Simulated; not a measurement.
**WS₂ (bilayer, stacking AB): the band gap by level of theory**

All numbers come from a plane-wave code. Values at 0 K without nuclear motion; no magnetic order is allowed, and the phase may be a hypothetical one.

A WS₂ bilayer, stacking AB, relaxed with r2SCAN+rVV10. The sheet's in-plane cell has a = 3.171 Å, b = 3.171 Å (γ = 120.0°), and its outermost atoms lie 9.38 Å apart along the normal. W has 6 S at 2.41 Å; S has 3 W at 2.41 Å.

```yaml
crystal:
  lattice:
    - [3.17054, 0.00000, 0.00000]
    - [-1.58527, 2.74577, 0.00000]
    - [0.00000, 0.00000, 43.90014]
  atoms:
    - { symbol: W, position: [0.33333, 0.66667, 0.24767] }
    - { symbol: S, position: [0.66667, 0.33333, 0.28324] }
    - { symbol: S, position: [0.66667, 0.33333, 0.21208] }
    - { symbol: W, position: [0.66667, 0.33333, 0.39015] }
    - { symbol: S, position: [0.00000, 0.00000, 0.42573] }
    - { symbol: S, position: [0.00000, 0.00000, 0.35456] }
```
Two periodic directions, a and b.

Relaxed lattice by functional, symmetry kept:
```json
{"functional": "r2SCAN+rVV10", "k mesh": "12×12×1", "a (Å)": "3.171", "thickness (Å)": "9.38"}
{"functional": "PBE-D4", "k mesh": "12×12×1", "a (Å)": "3.158", "thickness (Å)": "9.24"}
```

Gaps on the r2SCAN+rVV10 cell, each the least over its mesh and the special points:
```tsv
level	k mesh	gap (eV)	kind	edges	least direct gap (eV)	rough cost
LDA	12×12×1	1.37	indirect	Γ → K	1.77	30 core-seconds
PBE	12×12×1	1.42	indirect	Γ → K	1.79	50 core-seconds
PBE+SOC	12×12×1	1.35	indirect	Γ → K–Γ (0.50)	1.54	4 core-minutes
r2SCAN	12×12×1	1.51	indirect	Γ → K	1.92	80 core-seconds
HSE06	6×6×1	1.91	indirect	Γ → K	2.29	8 core-minutes
PBE0	6×6×1	2.57	indirect	Γ → K	2.95	8 core-minutes
r2SCAN0	6×6×1	2.63	indirect	Γ → K	3.02	20 core-minutes
```
PBE: smearing of 0.02 eV; the others have fixed occupations.
Wave cutoffs: 420 eV, 500 eV (r2SCAN, r2SCAN0).
Costs come from shared machines and give only the order; PBE's includes the band path. The runs had 4 threads of Arm Neoverse V2, on a shared host.

With HSE06 the valence top lies at Γ and the conduction bottom at K, 1.91 eV higher; the smallest vertical gap, at K, is 2.29 eV. Spin-orbit coupling changes the PBE gap by -0.067 eV, to 1.35 eV.

r2SCAN covers 18 % of the step from PBE to HSE06, while HSE06 needs about 6 times r2SCAN's rough cost (on a coarser mesh). For gaps to 0.1 eV, spin-orbit coupling (up to 0.26 eV here) has to be included. Among these functionals the gap stays indirect.

Only the levels marked +SOC include spin-orbit coupling.

For some runs the program warns that the potential is rough where the density is thin, which bears on empty states near the vacuum.
